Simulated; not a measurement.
Level of theory: DFT PBE, scalar-relativistic, plane waves, PAW. All cells share a 420 eV cutoff and Γ-centred k meshes spaced about 0.3 Å⁻¹ or finer (0.25 for metals, 2π included). No spin polarisation in the final relaxations.

These are static total energies at zero pressure. All come from trial cells, and lower structures may exist.

Question: These unrelaxed guesses for Ge4N3 are each relaxed within their symmetry. Order them by the energy at which they end, lowest first.
A.

```
Ge N
1.0
     1.71708    0.99135    8.55940
    -1.71708    0.99135    8.55940
     0.00000   -1.98271    8.55940
Ge N
4 3
Direct
  0.70500 0.70500 0.70500
  0.12900 0.12900 0.12900
  0.29600 0.29600 0.29600
  0.86900 0.86900 0.86900
  0.78100 0.78100 0.78100
  0.21700 0.21700 0.21700
  0.00000 0.00000 0.00000
```

B.

```
Ge N
1.0
     4.87485    0.00000    0.00000
     0.00000    4.87485    0.00000
     0.00000    0.00000    4.87485
Ge N
4 3
Cartesian
  3.5283 1.3465 1.3465
  1.3465 3.5283 1.3465
  1.3465 1.3465 3.5283
  3.5283 3.5283 3.5283
  0.0000 0.0000 2.4374
  2.4374 0.0000 0.0000
  0.0000 2.4374 0.0000
```

Answer: A (ends in R3m, 0 meV/atom), B (ends in P-43m, 153 meV/atom). Even the lowest end lies +0.18 eV/atom against the elements.

Weakly bound directions are ill-defined at this level, which has no dispersion term (R3m), and this can change margins and order among such cells. In R3m, P-43m an odd number of electrons in the primitive cell allows no gap without spin; a larger cell or a magnetic state could open one. Cells relaxed within their symmetry can be saddle points. Some candidate types were left out of the draw beforehand, so a known form may be missing.

Timing: 4 of the runs behind this (inputs of 7 atoms; 1 unconverged or failed) lasted 14 s to 12 min of wall time each, on one thread of AMD EPYC 7R43 (Zen 3). Launch command: `dft run input.yaml --threads 1 --pin off --max-ram 2560MiB --backend cpu --events-out ev --progress --plain --runs-dir out`. The hosts were shared, and the program was a development build.
